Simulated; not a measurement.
Theory: DFT PBE, scalar-relativistic, plane waves, PAW. Settings: cutoff 420 eV, Γ-centred meshes spaced at most about 0.3 Å⁻¹, and about 0.25 Å⁻¹ or finer for metals (2π included), Gaussian smearing. No spin polarisation.

All energies are static (0 K, no zero-point motion).

Two relaxed structures of TePtSe3:

A.

Space group P4mm (No. 99). a = 4.952 Å, b = 4.952 Å, c = 6.600 Å, α = 90.00°, β = 90.00°, γ = 90.00°
```json
{"atom": "Te", "site": "1a", "symmetry": "4mm", "x": "0.0000", "y": "0.0000", "z": "0.8771"}
{"atom": "Pt", "site": "1b", "symmetry": "4mm", "x": "0.5000", "y": "0.5000", "z": "0.1673"}
{"atom": "Se", "site": "1a", "symmetry": "4mm", "x": "0.0000", "y": "0.0000", "z": "0.5116"}
{"atom": "Se", "site": "2c", "symmetry": "2mm.", "x": "0.0000", "y": "0.5000", "z": "0.1009"}
```

B.

Space group R-3m:H (No. 166). a = 6.108 Å, b = 6.108 Å, c = 11.468 Å, α = 90.00°, β = 90.00°, γ = 120.00°
```tsv
atom	site	symmetry	x	y	z
Te	3b	-3m	0.3333	0.6667	0.1667
Pt	3a	-3m	0.0000	0.0000	0.0000
Se	9d	.2/m	0.1667	0.3333	0.8333
```

Task: Which would you expect to be lower, and how large is the difference?

Result: A is lower, by 154 meV/atom. A has space group P4mm (No. 99), 32.4 Å³/atom and no gap on its mesh; B has space group R-3m (No. 166), 24.7 Å³/atom and no gap. Counting Se atoms around Pt and Te (those within 1.25 times the shortest such distance or 1.15 times the sum of covalent radii; a plus sign parts nearer from farther groups; the shortest distance is added where it is long for a bond), A has Te 1+4, Pt 4 and B has Te 6 from 3.1 Å, Pt 6. Even the lower one lies +0.21 eV/atom against the reference forms of the elements (uncorrected), so neither is stable at this level. Both come from invented guesses.

No dispersion correction is applied, so the spacing and binding between layers, chains or molecules are poorly described (P4mm), and this can change margins and order among such cells. These runs have no spin–orbit coupling, which can matter for Pt and Te. Cells relaxed within their symmetry can be saddle points.
